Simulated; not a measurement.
All numbers below come from an electronic-structure code, DFT PBE, scalar-relativistic, plane waves, PAW. All cells share a 420 eV cutoff and Γ-centred k meshes spaced at most about 0.3 Å⁻¹ (about 0.25 or finer for metals, 2π included). No spin polarisation.

These are static total energies at zero pressure.

Task: Which of these relaxed structures of BiSbTe2S is the lowest in energy?
A.

```xyz
5
Lattice="5.9423 0.0000 0.0000 0.0000 5.9423 0.0000 0.0000 0.0000 5.0219" Properties=species:S:1:pos:R:3 pbc="T T T"
Sb    2.9712    2.9712    2.5109
Bi    0.0000    0.0000    0.0000
Te    0.0000    2.9712    0.0000
Te    2.9712    0.0000    0.0000
S     0.0000    0.0000    2.5109
```

B.

```xyz
5
Lattice="4.1991 0.0000 0.0000 -2.0996 3.6365 0.0000 0.0000 0.0000 10.0105" Properties=species:S:1:pos:R:3 pbc="T T T"
Sb    0.0000    0.0000    3.5141
Bi    2.0996    1.2122    6.4059
Te    0.0000    0.0000    8.2430
Te    2.0996    1.2122    1.7714
S     0.0000    2.4244    0.0867
```

Result: B. The other, A, lies 0.51 eV/atom higher. Forms: B P3m1; A P4/mmm. Counting S or Te atoms around Bi and Sb (for each partner element, those within 1.25 times its shortest distance or 1.15 times the sum of covalent radii, where it is the nearest in units of that sum or under 1.3; the shortest distance is added where it is long for a bond): B has Bi 3, Sb 3; A has Bi 6, Sb 8 from 3.9 Å. Both come from invented guesses. Even the lowest of the cells shown lies +0.07 eV/atom against the elements.

Weakly bound directions are ill-defined at this level, which has no dispersion term (P3m1), and this can change margins and order among such cells. These runs have no spin–orbit coupling, which can matter for Bi, Sb and Te. Cells relaxed within their symmetry can be saddle points. Some structure types and database cells were kept out of the candidates from the start, so a known form may be missing.
